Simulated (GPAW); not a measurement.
Crystal: CuO.

```xyz
4
Lattice="3.1795 0.0000 0.0000 -1.5898 2.7536 0.0000 0.0000 0.0000 4.4315" Properties=species:S:1:pos:R:3 pbc="T T T"
Cu    0.0000    0.0000    0.0000
Cu    0.0000    0.0000    2.2157
O     0.0000    1.8357    1.1079
O     1.5898    0.9179    3.3236
```

Measurements of this composition are mostly on another form, of space group No. 15.

| Property | Result |
| --- | --- |
| Program | GPAW 26.7.0 |
| Task | relaxation of cell and atoms |
| Functional | PBE |
| Dispersion | D3 |
| Potentials or basis | GPAW PAW data sets (gpaw-data 1.2.1) |
| Cutoff | 800 eV |
| Basis | pw |
| k mesh | 6 × 6 × 4 |
| Occupations | fermi-dirac, width 0.05 eV |
| Spin | no spin polarisation |

At the start: pressure 3.3 GPa; volume 9.70 Å³/atom.

Question: Where does the relaxation end?

Answer: Over 10 steps the energy falls by 177.3 meV/atom and the volume is 9.50 Å³/atom (-2.0 %); space group P6_3/mmc (No. 194, to 0.05 Å).

The path:
| step | energy change (eV) | largest force (eV/Å) | pressure (GPa) | volume (Å³) |
| --- | --- | --- | --- | --- |
| 1 | 0.0000 | 0.0000 | 3.32 | 38.80 |
| 2 | -0.0740 | 0.0000 | 2.41 | 38.88 |
| 3 | -0.4489 | 0.0000 | -2.49 | 39.34 |
| 4 | -0.6365 | 0.0000 | -5.74 | 39.63 |
| 5 | -0.6778 | 0.0001 | -6.64 | 39.61 |
| 6 | -0.6877 | 0.0001 | -6.16 | 39.41 |
| 7 | -0.7006 | 0.0000 | -4.16 | 38.85 |
| 8 | -0.7075 | 0.0000 | -1.48 | 38.26 |
| 9 | -0.7091 | 0.0000 | -0.05 | 38.01 |
| 10 | -0.7093 | 0.0000 | 0.06 | 38.01 |

Final structure:
```
Cu O
1.0
     2.93901    0.00000    0.00000
    -1.46950    2.54525    0.00000
     0.00000    0.00000    5.08061
Cu O
2 2
Direct
  0.00000 0.00000 0.00000
  0.00000 0.00000 0.50000
  0.33333 0.66667 0.25000
  0.66667 0.33333 0.75000
```

Caveat: the k mesh is coarse (spacing up to 0.38 Å⁻¹), so the values aren't converged; with this Cu data set, volumes or pressures lay over 1.5 % or 2 GPa off other programs in two to four cells of ten; the real-space grid changes only in steps as the cell moves; the run has no spin polarisation; pairwise dispersion overbinds metals, which lowers pressure and volume.

The PBE+D3 cell relaxation behind this (4 atoms in its input) took 5.3 min (wall time) on one thread of Arm Neoverse V1. The host was shared with other jobs, which can slow a run.
